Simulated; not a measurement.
Input

```yaml
crystal:
  lattice:
    - [3.4877085947, 0.0, 0.0]
    - [-1.7438542973, 3.020444244, 0.0]
    - [0.0, 0.0, 11.1916171395]
  atoms:
    - { symbol: "Y", position: [1.0, 1.0, 1.0] }
    - { symbol: "Y", position: [1.0, 1.0, 0.5] }
    - { symbol: "Y", position: [0.3333333333, 0.6666666667, 0.25] }
    - { symbol: "Y", position: [0.6666666667, 0.3333333333, 0.75] }
hamiltonian:
  xc: blyp
  pseudopotentials:
    kind: paw
    paw:
      "Y": "pseudopotentials/Y.paw"
basis:
  ecutwfc: 420
  fft_grid_basis: typed
kpoints:
  mp_grid: { grid: [11, 11, 3], shift: [0, 0, 0] }
magnetization:
  spin_polarized: false
scf:
  occupations: { method: fermi_dirac, width: 0.1 }
  lower_state_search: "off"
output:
  stress: true
```

Terminal output

```
Engine: dft, x86_64-unknown-linux-gnu
Pseudopotentials: kind: paw
Pseudopotential: Y, paw, valence charge 11, recommended cutoff 420 eV (normal) 
Functional definition: BLYP
  parameter beta = 0.0042
  parameter a = 0.04918
  parameter b = 0.132
  parameter c = 0.2533
  parameter d = 0.349
  exchange = b88_x(beta = beta)
  correlation = lyp_c(a = a, b = b, c = c, d = d)
Crystal: 4 atoms, lattice volume = 117.897 Å³
Basis set: ecut = 420 eV, 2299 PW (Γ), exchange–correlation on 48×48×150 points (8 copies of the dense FFT grid, shifted against one another)
Bands: 27, of which v1, the nominal top of the filled ones, is band 22 counted from 1 (21 counted from 0)
Symmetry: 24 space group operations
Space group: P63/mmc (ITA 194), of the structure as read, at distance tolerance 4.9e-5 Å
k-points: 32 of 363
Non-local potential: Y, projectors of the file, l = 0: 3, l = 1: 2, l = 2: 2, l = 3: 1
PAW form: soft (Blöchl's): semilocal exchange-correlation on the pseudo side does not see the compensation charge
PAW frozen core: Y, regenerated for the run's functional, and the local potential with it (the file was generated under x = pbe(κ = 0.804, μ = 0.2195149727645171), c = pbe(β = 0.06672455060314922))
PAW one-centre angular grid: Y, 590 points (default); XC on 64 Gauss nodes
Initial density: superposition of atomic densities (neutral atoms: chi_scale 0, normalization atom), corrected by the library's trained network
Initial wavefunctions: pseudopotential atomic-orbital guess
Functional: x = b88, c = lyp
SCF iter   1: F=—  HF=-15444.536708 eV  |F-HF|=—  |Δ(HF+E_count)|=         —  Δρ=4.63e-3  dr2=2.94e-2  ethr=1.77e-3  ⟨swp⟩=4.7  Hψ=3459  notcnv=0
SCF iter   2: F=—  HF=-15444.531084 eV  |F-HF|=—  |Δ(HF+E_count)|=   5.62e-3  Δρ=2.75e-3  dr2=1.11e-2  ethr=6.68e-5  ⟨swp⟩=1.2  Hψ=1163  notcnv=0
SCF iter   3: F=—  HF=-15444.530264 eV  |F-HF|=—  |Δ(HF+E_count)|=   8.20e-4  Δρ=5.77e-4  dr2=3.56e-4  ethr=2.53e-5  ⟨swp⟩=2.0  Hψ=1421  notcnv=0
SCF iter   4: F=—  HF=-15444.530375 eV  |F-HF|=—  |Δ(HF+E_count)|=   1.11e-4  Δρ=6.77e-5  dr2=3.83e-6  ethr=8.09e-7  ⟨swp⟩=2.1  Hψ=1126  notcnv=0
SCF iter   5: F=—  HF=-15444.530380 eV  |F-HF|=—  |Δ(HF+E_count)|=   5.31e-6  Δρ=2.55e-5  dr2=9.16e-7  ethr=8.70e-9  ⟨swp⟩=2.7  Hψ=1528  notcnv=0
SCF iter   6: F=-15444.530381 eV  HF=-15444.530381 eV  |F-HF|=1.20e-8  |Δ(HF+E_count)|=   8.39e-7  Δρ=5.69e-6  dr2=5.58e-8  ethr=2.27e-10  ⟨swp⟩=3.0  Hψ=3316  notcnv=0
SCF 1 converged in 6 iterations: F = -15444.530381 eV  dr2 = 5.58e-8
SCF converged after 6 iterations
Free energy (F): -15444.530381 eV
Harris-Foulkes:  -15444.530381 eV  (|F-HF|=1.20e-8)
Internal energy: -15444.352662 eV  (E = F + TS)
E sigma→0 (E₀):  -15444.441522 eV
Entropy (-TS):   -0.177719 eV (-44.430 meV/atom)
Fermi energy:    11.137295 eV
--- Per-component energies (eV) ---
  E_band       = -404.845683
  E_kinetic    = 1229.494540
  E_local      = -2305.997388  (includes V_loc(G=0)·N_el)
  E_nonlocal   = 204.238891
  E_hartree    = 734.042030
  E_xc         = -685.147514
  E_vxc        = -784.987257  (∫ρ·V_xc dr)
  E_paw        = -11363.200795  (= ΣΔE_a)
  E_vpaw       = -215.681588  (= ΣTr[D̂ρ^β])
  E_aug_tail   = 0.000011  (compensation charges beyond the density's cutoff)
  E_ewald      = -3258.092747
  E_core_change = 0.310310  (= ΣΔE_core)
  E_smearing   = -0.177719  (= −TS)
  E_closure    = 0.000000  (closes the sum)
  Σ components = -15444.530381   (vs F -15444.530381, Δ=0.00e0)
--- Stress (GPa, compression-positive) ---
        5.829875      -0.000000       0.000000
       -0.000000       5.829875       0.000000
        0.000000       0.000000       6.018300
  P = ⅓ Tr σ = 5.8927 GPa (58.927 kbar)
```

Cost: the BLYP equation of state behind this (4 atoms in its input) took 1.5 s on 2 threads of Intel Xeon 6975P-C (Granite Rapids). The host was shared with other jobs. The program was a development build.
